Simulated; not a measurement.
**NbAs under compression: one row to predict**

The cell was found from a proposed guess, not taken from experiment.

The calculation used an electronic-structure code, DFT PBE, scalar-relativistic, plane waves, PAW. Plane waves to 420 eV, a 14×14×14 mesh through Γ for the 4-atom cell and 0.10 eV Gaussian smearing; no spin polarisation.

```yaml
crystal:
  lattice:
    - [-1.73661, 1.73661, 5.87608]
    - [1.73661, -1.73661, 5.87608]
    - [1.73661, 1.73661, -5.87608]
  atoms:
    - { symbol: Nb, position: [0.49890, 0.49890, 0.00000] }
    - { symbol: Nb, position: [0.24890, 0.74890, 0.50000] }
    - { symbol: As, position: [0.66710, 0.16710, 0.50000] }
    - { symbol: As, position: [0.91710, 0.91710, 0.00000] }
```

The cell was set to several volumes, with shape and atoms relaxed at each where symmetry leaves them free. Pressure is positive in compression, and energies count from the lowest row. No row has a gap on its mesh.

```tsv
row	V (Å³/atom)	P (GPa)	ΔE (meV/atom)
1	15.595	26.90	159.6
2	16.126	?	?
3	16.658	11.32	35.5
4	17.189	5.21	8.4
5	17.721	0.00	0.0
6	18.253	-4.43	7.5
7	18.784	-8.21	28.7
8	19.493	-12.37	74.5
```

Question: Find B = −V·ΔP/ΔV from rows 4 and 6 and from rows 1 and 3, and from the two its slope B′ and its value B0 at zero pressure.

Answer: Rows 4 and 6 give −(17.189 + 18.253)/2 × (-4.43 − (5.21))/(18.253 − 17.189) = 160.6 GPa at a mean pressure of 0.39 GPa. Rows 1 and 3 give −(15.595 + 16.658)/2 × (11.32 − (26.90))/(16.658 − 15.595) = 236.4 GPa at a mean pressure of 19.11 GPa. So B′ = (236.4 − 160.6)/(19.11 − (0.39)) = 4.05 and B0 = 160.6 − 4.05 × (0.39) = 159.0 GPa. A third-order Birch–Murnaghan fit to all the energies gives B0 = 159.7 GPa and B′ = 4.3.

Question: Estimate the pressure and energy of row 2.

Answer: From row 5, V0 = 17.721 × (1 + (0.00)/159.0) = 17.721 Å³/atom. Murnaghan's form P = (B0/B′)·[(V0/V)^B′ − 1] gives (159.0/4.05) × [(17.721/16.126)^4.05 − 1] = 18.26 GPa; the computed pressure is 18.49 GPa, so the estimate is off by -0.23 GPa. The work of compression from row 3, with the mean of the two pressures, gives ΔE = 35.5 + (18.26 + 11.32)/2 × (16.658 − 16.126)/160.2 × 1000 = 84.6 meV/atom (1 eV/Å³ = 160.2 GPa); the computed value is 84.6 meV/atom.

The zero gap may come from the functional, which often closes small gaps, or the cell may be a true semimetal. All volumes keep the k mesh of the relaxed cell. A later test with randomly moved atoms came back to the same energy, though modes that don't fit the test's cell weren't probed.

NbAs stiffens steadily as it is compressed: equal volume steps cost more pressure at smaller volume, and the energy rises more steeply on compression than on expansion. The resistance probably comes from the covalent Nb 4d–As 4p network, with overlap repulsion growing quickly as the bonds shorten.

The low pressure estimate for row 2 owes much to the finite differences. Because the pressure–volume curve is convex, the mean of the pressures in rows 1 and 3 lies above the pressure at their middle volume, which makes B′ too small. The exact match in energy is therefore partly fortuitous: the trapezoid overestimates the work under a convex curve and offsets the low pressure.

The absence of a gap fits the known semimetallic character of NbAs, a Weyl semimetal, so a spurious closure is the less likely reading. The Weyl nodes themselves arise once spin-orbit coupling splits the band crossings of this non-centrosymmetric crystal, and their response to pressure can't be inferred from the equation of state.

Wall times with 4 atoms in the input, where recorded: PBE cell relaxation (2 runs), 16 to 62 s each; PBE fixed-volume relaxation (7 runs), 52 to 67 s each. They ran on one thread of AMD EPYC 9R45 (Zen 5). Launch command: `dft run input.yaml --threads 1 --pin off --max-ram 2560MiB --backend cpu --events-out ev --progress --plain --runs-dir out`. Each time covers all that its run computed. The hosts were shared, and the program was a development build.
